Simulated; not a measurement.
LiBr built on the wurtzite prototype, relaxed with r2SCAN: 4 runs in a PAW code, each a calculation of independent-particle optics. It is hexagonal, P6_3mc (No. 186); a = 4.158 Å, c = 6.687 Å in the conventional setting, 25.03 Å³ an atom. Li has 4 Br at 2.53–2.54 Å; Br has 4 Li at 2.53–2.54 Å. Spin-unpolarised throughout. Whether this structure exists isn't addressed.

```
Li Br
1.0
     4.15775    0.00000    0.00000
    -2.07887    3.60072    0.00000
     0.00000    0.00000    6.68667
Li Br
2 2
Direct
  0.33333 0.66667 0.99773
  0.66667 0.33333 0.49773
  0.33333 0.66667 0.37727
  0.66667 0.33333 0.87727
```

On meshes this coarse, single peaks can be features of the mesh. No local fields, no excitons; the zone sum runs over the cells of the mesh, and ε∞ includes the bands left out of the spectrum. Up to four peaks are listed, those above 15 % of the tallest and inside the complete range; the four can differ from row to row. Rows marked drawn have settings drawn at random (some not listed).

```
functional  k mesh  broadening (eV)    scissors (eV)  range (eV)  settings  direct gap on the mesh before scissors (eV)  ε∞ xx  ε∞ yy  ε∞ zz  complete up to (eV)  tallest peaks of mean ε₂ (eV)
       PBE   6×6×4              0.1             0.00        0–20    chosen                                         4.97   3.05   3.05   3.08                 20.0           7.15 7.50 9.35 12.40
    r2SCAN   6×6×4              0.1             0.00        0–20    chosen                                         5.64   2.84   2.84   2.86                 20.0           7.75 8.10 8.85 10.10
       PBE   6×6×4              0.1  1.18 (to HSE06)        0–20    chosen                                         4.97   2.81   2.81   2.83                 20.0          8.30 8.70 10.50 13.60
       PBE   6×6×4             0.15             2.50        2–30     drawn                                         4.97   2.61   2.61   2.63                 30.0                     9.70 11.80
```

The runs are scalar-relativistic, without spin-orbit coupling.

Timing: 4 timed runs behind this (inputs of 4 atoms) took 19 to 29 s of wall time each, on 4 threads of Arm Neoverse V2. Launch command: `dft run input.yaml --threads 4 --pin off --max-ram 3686MiB --backend cpu --events-out ev --progress --plain --runs-dir out`. The hosts were shared, and the program was a development build.
